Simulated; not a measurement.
Cu Kα1 powder pattern (kinematic, no thermal factors).
```
2θ (°)  relative intensity
 11.58                 100
 19.32                  53
 22.58                  74
 23.29                   1
 27.45                   2
 29.88                  31
 30.43                  36
 35.24                   3
 36.30                  63
 39.21                  26
 40.50                  17
 41.02                  19
 44.07                  13
 45.24                  19
 45.72                  24
 46.10                   2
 47.61                   6
 50.43                  18
 51.84                   8
 53.73                   4
 55.83                   1
 56.66                   8
 57.64                  12
 58.04                   7
 60.44                   3
 60.60                   3
 61.77                   5
 63.32                  11
 64.24                   4
 65.37                   7
 65.68                   4
 66.88                   8
 67.77                   2
 68.51                   2
 69.17                  18
 71.94                   3
 74.44                   3
 74.59                   6
 75.30                   9
 75.65                   6
 77.06                   6
 77.84                   3
 77.91                   5
 79.24                   5
 80.35                   2
 81.12                   5
 83.61                   1
 84.30                   3
 85.13                   4
 85.47                   2
 87.54                   2
 87.67                   4
 88.70                   4
```

The pattern is computed from a structure relaxed with DFT PBE, scalar-relativistic, plane waves, PAW. No spin polarisation. Its elements are Cl, Pb.

Question: Give the structure.

Answer: PbCl₄.
Space group P4/mmm (No. 123). a = 4.591 Å, b = 4.591 Å, c = 7.634 Å, α = 90.00°, β = 90.00°, γ = 90.00°
| atom | site | symmetry | x | y | z |
| --- | --- | --- | --- | --- | --- |
| Pb | 1a | 4/mmm | 0.0000 | 0.0000 | 0.0000 |
| Cl | 4i | 2mm. | 0.5000 | 0.0000 | 0.2288 |

A pattern alone doesn't exclude other cells with like lines; this is the one computed.

The cell was found from a structure generator's guess, not taken from experiment. No dispersion correction is applied, so the spacing between layers, chains or molecules is poorly fixed.

Wall time of the runs with 5 atoms in the input, where recorded: PBE single point, 68 s; PBE cell relaxation, 69 s. They ran on one thread of Arm Neoverse V1. Launch command: `dft run input.yaml --threads 1 --pin off --max-ram 2048MiB --backend cpu --events-out ev --progress --plain --runs-dir out`. This isn't a like-for-like benchmark. The hosts were shared, and the program was a development build.
